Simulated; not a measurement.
# Magnetic states of MnN

```
Mn N
1.0
     0.00000    2.05337    2.05337
     2.05337    0.00000    2.05337
     2.05337    2.05337    0.00000
Mn N
1 1
Direct
  0.00000 0.00000 0.00000
  0.50000 0.50000 0.50000
```

Atoms are numbered in the order listed.

The cell was built from the rocksalt type and relaxed in the same program, and has space group Fm-3m; it needn't be a known or the stable phase.

The magnetic state is the one reached from the start moments; no search over orders was made, so it needn't be the ground state.

Method: DFT, PBE, all-electron LAPW, scalar-relativistic.

The runs use a Γ-centred 14×14×14 k mesh, Fermi–Dirac smearing of 0.05 eV, basis error target 0.25 meV/atom. PBE unless a row says otherwise.

Energies are extrapolated to zero smearing; site moments are those inside atomic spheres.

The runs: ferromagnetic start; no spin polarisation; spin-orbit coupling on.

**Question.** Which of the states with an energy lies lowest?

**Answer.** The row "ferromagnetic start", by 319 meV/atom under the next. Orders that need a larger cell weren't tried.

**Question.** Tabulate energies, moments and gaps of the runs.

**Answer.** 
```json
{"run": "ferromagnetic start", "E − E(first) (meV/atom)": "0", "spin moment Mn1 (μB)": "2.69", "cell spin moment (μB)": "2.82", "gap (eV)": "none", "P (GPa)": "-0.1"}
{"run": "no spin polarisation", "E − E(first) (meV/atom)": "319", "spin moment Mn1 (μB)": "0", "cell spin moment (μB)": "0", "gap (eV)": "none", "P (GPa)": "-20.7"}
{"run": "spin-orbit coupling on", "E − E(first) (meV/atom)": "–", "spin moment Mn1 (μB)": "–", "cell spin moment (μB)": "2.82", "gap (eV)": "none", "P (GPa)": "-0.2"}
```

From all-electron PAW (datasets made for this crystal), the contact spin densities (averaged over the Thomson radius about each nucleus) in the first state are Mn1 -0.77, N2 0.59 e/Å³ (up less down).

**Question.** What Fermi-contact hyperfine field is that at Mn1?

**Answer.** B = (2μ0/3) μB ρs(0) = 7.769 T·Å³ × (-0.77) = -6.0 T, opposed to the magnetisation of the spin-up electrons. Orbital and dipolar fields aren't included.

Timing: 4 timed runs behind this (inputs of 2 atoms) needed 19 s to 11 min of wall time each, on one thread of Arm Neoverse V1 (where recorded). Launch command: `dft run input.yaml --threads 1 --pin off --max-ram 3072MiB --backend cpu --events-out ev --progress --plain --runs-dir out`. Some hosts were shared with other jobs. The program was a development build.
